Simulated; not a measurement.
Theory: DFT PBE, scalar-relativistic, plane waves, PAW. Several structures of ZnCdSe4S2 were relaxed, and the powder pattern of one of them was computed from 10° to 70° in 2θ (λ = 1.5406 Å; lines under 1 % are left out).

Cu Kα1 powder pattern (kinematic, no thermal factors).
2θ (°) (relative intensity): 14.66 (1), 17.04 (9), 17.27 (2), 22.55 (2), 23.82 (100), 24.35 (8), 28.68 (4), 29.43 (5), 29.57 (1), 33.55 (2), 34.32 (7), 34.48 (37), 34.94 (35), 39.12 (2), 42.34 (42), 42.73 (39), 45.44 (2), 46.32 (3), 48.75 (14), 49.90 (25), 52.01 (1), 55.22 (2), 56.02 (34), 61.07 (14), 61.37 (13), 61.67 (1), 62.27 (1)

Task: Which structure gives it?
A.

```
Zn Cd Se S
1.0
     4.44601    0.00000    0.00000
     0.00000    4.44601    0.00000
     0.00000    0.00000   12.36048
Zn Cd Se S
1 1 4 2
Cartesian
  0.0000 0.0000 0.0000
  2.2230 2.2230 0.0000
  0.0000 2.2230 1.4757
  2.2230 0.0000 10.8848
  2.2230 2.2230 7.2640
  2.2230 2.2230 5.0965
  0.0000 0.0000 7.1278
  0.0000 0.0000 5.2327
```

B.

```
Zn Cd Se S
1.0
     7.04755    0.00000    0.00000
     0.00000    7.04755    0.00000
     0.00000    0.00000    4.73532
Zn Cd Se S
1 1 4 2
Direct
  0.00000 0.00000 0.00000
  0.50000 0.50000 0.00000
  0.17686 0.69458 0.13695
  0.82314 0.30543 0.13695
  0.30543 0.17686 0.86305
  0.69458 0.82314 0.86305
  0.00000 0.50000 0.86952
  0.50000 0.00000 0.13048
```

C.

```
Zn Cd Se S
1.0
     4.13130    0.00000    0.00000
    -2.06565    3.57781    0.00000
     0.00000    0.00000   12.72912
Zn Cd Se S
1 1 4 2
Direct
  0.33333 0.66667 0.25671
  0.00000 0.00000 0.00352
  0.66667 0.33333 0.90938
  0.00000 0.00000 0.64450
  0.33333 0.66667 0.74948
  0.66667 0.33333 0.52753
  0.33333 0.66667 0.44271
  0.00000 0.00000 0.20617
```

D.

```
Zn Cd Se S
1.0
     3.73320   -5.13123    0.00000
     3.73320    5.13123    0.00000
     0.00000    0.00000    5.19870
Zn Cd Se S
1 1 4 2
Direct
  0.00000 0.00000 0.50000
  0.50000 0.50000 0.50000
  0.76234 0.23766 0.50000
  0.23766 0.76234 0.50000
  0.24441 0.75558 0.00000
  0.75558 0.24441 0.00000
  0.50000 0.50000 0.00000
  0.00000 0.00000 0.00000
```

Result: D. Its strongest line, at 2θ = 23.82°, has d = λ/(2 sin θ) = 3.733 Å and is the (2 0 0) reflection of the conventional Cmmm cell with a = 7.466 Å, b = 10.262 Å, c = 5.199 Å. The others have their strongest lines at 14.3° (A); 18.7° (B); 28.6° (C).

The cells needn't be stable.
